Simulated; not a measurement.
The calculation used DFT PBE, scalar-relativistic, plane waves, PAW. All cells share a 420 eV cutoff and Γ-centred k meshes spaced about 0.3 Å⁻¹ or finer (0.25 for metals, 2π included). Collinear spin in cells that started with moments and kept them past the coarse steps, no spin elsewhere.

All energies are static (0 K, no zero-point motion). All come from trial cells, and lower structures may exist.

**Question.** Which of these relaxed structures of Ca2Fe2O is the lowest in energy?
A.

Space group P4mm (No. 99). a = 3.306 Å, b = 3.306 Å, c = 8.412 Å, α = 90.00°, β = 90.00°, γ = 90.00°
```csv
atom,site,symmetry,x,y,z
Ca,1b,4mm,0.5000,0.5000,0.6648
Ca,1a,4mm,0.0000,0.0000,0.3159
Fe,2c,2mm.,0.0000,0.5000,0.9676
O,1b,4mm,0.5000,0.5000,0.4040
```

B.

Space group P-3m1 (No. 164). a = 3.539 Å, b = 3.539 Å, c = 7.970 Å, α = 90.00°, β = 90.00°, γ = 120.00°
| atom | site | symmetry | x | y | z |
| --- | --- | --- | --- | --- | --- |
| Ca | 2d | 3m. | 0.6667 | 0.3333 | 0.8281 |
| Fe | 2d | 3m. | 0.3333 | 0.6667 | 0.5272 |
| O | 1a | -3m. | 0.0000 | 0.0000 | 0.0000 |

C.

Space group R-3m:H (No. 166). a = 3.532 Å, b = 3.532 Å, c = 24.042 Å, α = 90.00°, β = 90.00°, γ = 120.00°
```tsv
atom	site	symmetry	x	y	z
Ca	6c	3m	0.3333	0.6667	0.9420
Fe	6c	3m	0.3333	0.6667	0.8247
O	3a	-3m	0.0000	0.0000	0.0000
```

**Answer.** B. It has space group P-3m1 (No. 164); the next, C, with space group R-3m (No. 166), lies 38 meV/atom higher. Largest moments: B no spin, C no spin, A 2.3 μB. Counting Ca or Fe atoms around O (for each partner element, those within 1.25 times its shortest distance or 1.15 times the sum of covalent radii, where it is the nearest in units of that sum or under 1.3), the lowest and the next both have O 6.

No Hubbard U is applied to the 3d shell of Fe. The magnetic state reached may not be the lowest. The P-3m1 cell has imaginary phonons, to 54i cm⁻¹, and moving its atoms led to a cell 153 meV/atom lower. Without a clear test, and held by symmetry: R-3m and P4mm. Some structure types and database cells were kept out of the candidates from the start, so a known form may be missing.

Timing: 6 of the runs behind this (inputs of 5 atoms; 1 unconverged or failed) lasted 32 s to 2.8 min of wall time each (median 70 s), on one thread of Intel Xeon 6975P-C (Granite Rapids). Launch command: `dft run input.yaml --threads 1 --pin off --max-ram 2560MiB --backend cpu --events-out ev --progress --plain --runs-dir out`. The hosts were shared, and the program was a development build.
